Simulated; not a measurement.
Here is an unrelaxed guess for CuO.

This is a two-dimensional sheet: the third axis spans vacuum and isn't periodic.

```yaml
crystal:
  periodic: [true, true, false]
  lattice:
    - [3.10506, 0.00000, 0.00000]
    - [-1.55253, 2.68906, 0.00000]
    - [0.00000, 0.00000, 19.00000]
  atoms:
    - { symbol: Cu, position: [0.00000, 0.00000, 0.43042] }
    - { symbol: Cu, position: [0.00000, 0.00000, 0.56958] }
    - { symbol: O, position: [0.66667, 0.33333, 0.37381] }
    - { symbol: O, position: [0.33333, 0.66667, 0.62619] }
```

The calculation used DFT PBE, scalar-relativistic, plane waves, PAW. Settings: cutoff 420 eV, Γ-centred mesh 6×6×1 on the computed 4-atom cell, Gaussian smearing of 0.10 eV; collinear spin from starting moments 1.0 1.0 0.0 0.0 μB.

The zero of energy is the elements' standard structures at the same level (O₂ as a molecule); no fitted shifts are applied.

Question: What does a single point on this coarse mesh give?

Answer: The largest force is 2.91 eV/Å, and the energy is +0.35 eV/atom against the elements. The shortest distance is 2.09 Å.

Question: How much does it gain on relaxing, and where does it end?

Answer: Relaxing gains about 0.69 eV/atom (the start's value is from the coarse mesh, so the gain is rough) in 15 ionic steps and ends at −0.34 eV/atom on the finer mesh. The symmetry stays p-3m1 (No. 72). The area per atom grows by 5.7 %, from 2.1 to 2.2 Å². The shortest distance goes from 2.09 Å (Cu–O) to 1.84 Å (Cu–O). In-plane cell: a = 3.192 Å, b = 3.192 Å, γ = 120.0°, thickness 3.11 Å between the outermost nuclei. Cu at height 0.08 Å has 3 O at 1.84 Å; O at height 0.00 Å has 3 Cu at 1.84 Å.

The last run used collinear spin, an 18×18×1 mesh for its 4-atom cell and Gaussian smearing of 0.10 eV. No Hubbard U is applied to the open shell of Cu. The relaxation can't lower the symmetry of the start. Symmetry constrained the relaxation, so the result can be a saddle point.

Wall times with 4 atoms in the input, where recorded: PBE single point, 7.9 s; PBE cell relaxation (2 runs), 66 s to 1.9 min each. They ran on one thread of AMD EPYC 9R45 (Zen 5). Launch command: `dft run input.yaml --threads 1 --pin off --max-ram 2560MiB --backend cpu --events-out ev --progress --plain --runs-dir out`. This isn't a like-for-like benchmark. The hosts were shared, so the times are rough. The program was a development build.
